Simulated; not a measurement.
Two free-standing sheets computed with a plane-wave code: HgF2 (1T monolayer, relaxed with r2SCAN, a = 3.642 Å); RuBr2 (1T monolayer, relaxed with r2SCAN, a = 3.744 Å). Levels count from the vacuum; they are Kohn-Sham or hybrid levels of free sheets, without interface dipoles, strain from stacking or quasiparticle shifts. Computed values alone, no measurements; non-magnetic cells, some hypothetical.

```csv
level,HgF2 valence top (eV),HgF2 conduction bottom (eV),RuBr2 valence top (eV),RuBr2 conduction bottom (eV)
r2SCAN,-8.34,-6.01,-5.10,-3.57
HSE06,-9.28,-5.66,-5.94,-3.14
HSE06+SOC,-9.02,-5.66,-5.92,-3.14
PBE0,-9.68,-5.30,-6.35,-2.78
```

Q: Work out the band offsets of the pair with HSE06+SOC.

A: Valence offset: -5.92 − (-9.02) = 3.10 eV, with RuBr2 on top. Conduction offset: |-5.66 − (-3.14)| = 2.52 eV, with HgF2 lower.

Q: Which type of alignment is that, and where do carriers collect?

A: Type II: holes collect in RuBr2 and electrons in HgF2, across an interlayer gap of -5.66 − (-5.92) = 0.26 eV. The levels disagree: r2SCAN type III, HSE06 type II, HSE06+SOC type II, PBE0 type II.

Q: What is the lattice mismatch?

A: (3.744 − 3.642)/3.642 = +2.8 %, so a stack forms a moiré pattern or strains both layers.

Q: Do the edges of RuBr2 straddle the water redox levels at pH 0, −4.44 and −5.67 eV?

A: The conduction bottom, -3.14 eV, lies 1.30 eV above H⁺/H₂, and the valence top, -5.92 eV, 0.25 eV below O₂/H₂O: yes, before overpotentials and solvation.

Only the levels marked +SOC include spin-orbit coupling.

Where an edge lies off the special points, it is a point of the mesh or the k point where a search put PBE's edge or least direct gap, reused for the other functionals, whose own edges may lie a little apart.

The meshes of the hybrids are coarse, so their gaps aren't converged to the digits shown.

Timing: 14 timed runs behind this (inputs of 3 atoms) needed 5.2 to 54 s of wall time each (median 22 s), on 2 threads of AMD EPYC 7R13 (Zen 3), plus one NVIDIA H100 GPU for 10 of the runs. Of these: PBE band structure (2 runs), 5.2 to 5.8 s each on 2 threads; HSE06 single point (2 runs), 29 to 34 s each on one NVIDIA H100 GPU, with 2 threads. The times give a sense of scale, and aren't a controlled comparison. The hosts were shared, and the program was a development build.
